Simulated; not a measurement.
## BiRh (zincblende structure)

Computed with an electronic-structure code (plane waves, PAW, 420 eV cutoff): PBE, scalar-relativistic, no spin polarisation, 10×10×10 k-mesh, Gaussian smearing of 0.05 eV. The datasets are the program's generated set soft_2.

```
Rh Bi
1.0
     0.00000    3.05236    3.05236
     3.05236    0.00000    3.05236
     3.05236    3.05236    0.00000
Rh Bi
1 1
Direct
  0.00000 0.00000 0.00000
  0.25000 0.25000 0.25000
```

The start was a prototype's sites filled with these elements. The Crystallography Open Database lists the compound in space group P63/mmc, so this is a trial structure.

The geometry was relaxed with PBE and stays fixed; the gap of the first row includes a band path, the others are on their meshes. A negative pressure means that the level wants a smaller cell.

| level | k-mesh | gap (eV) | P (GPa) | rough cost (core-min) |
| --- | --- | --- | --- | --- |
| PBE | 10×10×10 | metal | 0.1 | – |
| PBE with spin–orbit coupling | 10×10×10 | metal | 0.2 | 0.6 |
| LDA | 10×10×10 | metal | -5.6 | 0.08 |

**Question.** And under PBEsol (10×10×10): gap, pressure?

**Answer.** Gap zero (metallic), pressure -3.5 GPa; cost of the order of 5 core-seconds.

**Question.** Give the gap and the pressure for r²SCAN (10×10×10, 500 eV).

**Answer.** Gap zero (metallic), pressure -2.2 GPa; cost roughly 15 core-seconds.

**Reading the ladder.**

To first order a pressure P at this geometry moves the equilibrium volume by ΔV/V ≈ P/B0, with B0 = 72 GPa from PBE's equation of state: PBE with spin–orbit coupling 0.22/71.8 = +0.3 %, about 28.5 Å³/atom; r²SCAN −2.20/71.8 = −3.1 %, about 27.6 Å³/atom; PBEsol −3.52/71.8 = −4.9 %, about 27.0 Å³/atom; LDA −5.57/71.8 = −7.8 %, about 26.2 Å³/atom (from 28.44). These are estimates, not relaxations, and those over 6 % overshoot where the cell shrinks, since it stiffens.

The pressures rise from LDA over PBEsol to PBE. The gradient terms favour an uneven density and so weaken the binding; PBEsol's are smaller than PBE's, and LDA has none.

Pressures are a third of the stress tensor's trace; costs are rough, on shared cores (Arm Neoverse V2).
